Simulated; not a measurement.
Computed with DFT PBE, scalar-relativistic, plane waves, PAW. All cells share a 420 eV cutoff and Γ-centred k meshes spaced at most about 0.3 Å⁻¹ (about 0.25 or finer for metals, 2π included). No spin polarisation in the final relaxations.

Temperature and zero-point effects are left out.

Two relaxed structures of Zr3Si2:

A.

```cif
data_structure
_symmetry_space_group_name_H-M 'I4/mmm'
_symmetry_Int_Tables_number 139
_cell_length_a 3.2504
_cell_length_b 3.2504
_cell_length_c 18.3216
_cell_angle_alpha 90.000
_cell_angle_beta 90.000
_cell_angle_gamma 90.000
_cell_volume 193.57
loop_
_atom_site_label
_atom_site_type_symbol
_atom_site_symmetry_multiplicity
_atom_site_Wyckoff_symbol
_atom_site_fract_x
_atom_site_fract_y
_atom_site_fract_z
_atom_site_occupancy
Zr1 Zr 2 b 0.50000 0.50000 0.00000 1
Zr2 Zr 4 e 0.00000 0.00000 0.12437 1
Si1 Si 4 e 0.50000 0.50000 0.21934 1
```

B.

```cif
data_structure
_symmetry_space_group_name_H-M 'R-3m:H'
_symmetry_Int_Tables_number 166
_cell_length_a 5.8400
_cell_length_b 5.8400
_cell_length_c 19.5831
_cell_angle_alpha 90.000
_cell_angle_beta 90.000
_cell_angle_gamma 120.000
_cell_volume 578.42
loop_
_atom_site_label
_atom_site_type_symbol
_atom_site_symmetry_multiplicity
_atom_site_Wyckoff_symbol
_atom_site_fract_x
_atom_site_fract_y
_atom_site_fract_z
_atom_site_occupancy
Zr1 Zr 9 d 0.16667 0.33333 0.83333 1
Si1 Si 6 c 0.33333 0.66667 0.72408 1
```

Problem. Which would you expect to be lower, and how large is the difference?

Solution. A is lower, by 1.43 eV/atom. A has space group I4/mmm (No. 139), 19.4 Å³/atom and no gap on its mesh; B has space group R-3m (No. 166), 38.6 Å³/atom and no gap. Counting Si atoms around Zr (those within 1.25 times the shortest such distance or 1.15 times the sum of covalent radii; the shortest distance is added where it is long for a bond; a slash parts the counts of unlike sites), A has Zr 2 from 4.0 Å/5 and B has Zr 2. B holds Si–Si pairs (shortest 2.25 Å); in A the shortest Si–Si distance is 2.56 Å, near bonding range too. The denser one is the lower, and pressure would at first widen the difference. In A, around Zr on a site of symmetry 4/mmm lie 12 Zr at 3.24–3.25 Å; Zr on a site of symmetry 4mm has 5 Si at 2.86–2.88 Å and 8 Zr at 3.24–3.25 Å; Si is surrounded by 4 Si at 2.56 Å, 5 Zr at 2.86–2.88 Å and 4 Si at 3.25 Å. In B, around Zr lie 2 Si at 2.72 Å and 4 Zr at 2.92 Å; Si has 1 Si at 2.25 Å and 3 Zr at 2.72 Å. Both come from invented guesses. A third cell relaxed alike, in P-3m1, lies 260 meV/atom below the lower of the two.

Cells relaxed within their symmetry can be saddle points.

Time and hardware: 3 of the runs behind this (PBE cell relaxation; inputs of 5 atoms) took 4 to 10 min of wall time each, on one thread of Intel Xeon at 2.5 GHz (Skylake/Cascade Lake). Launch command: `dft run input.yaml --threads 1 --pin off --max-ram 2560MiB --backend cpu --events-out ev --progress --plain --runs-dir out`. The hosts were shared, so the times are rough. The program was a development build.
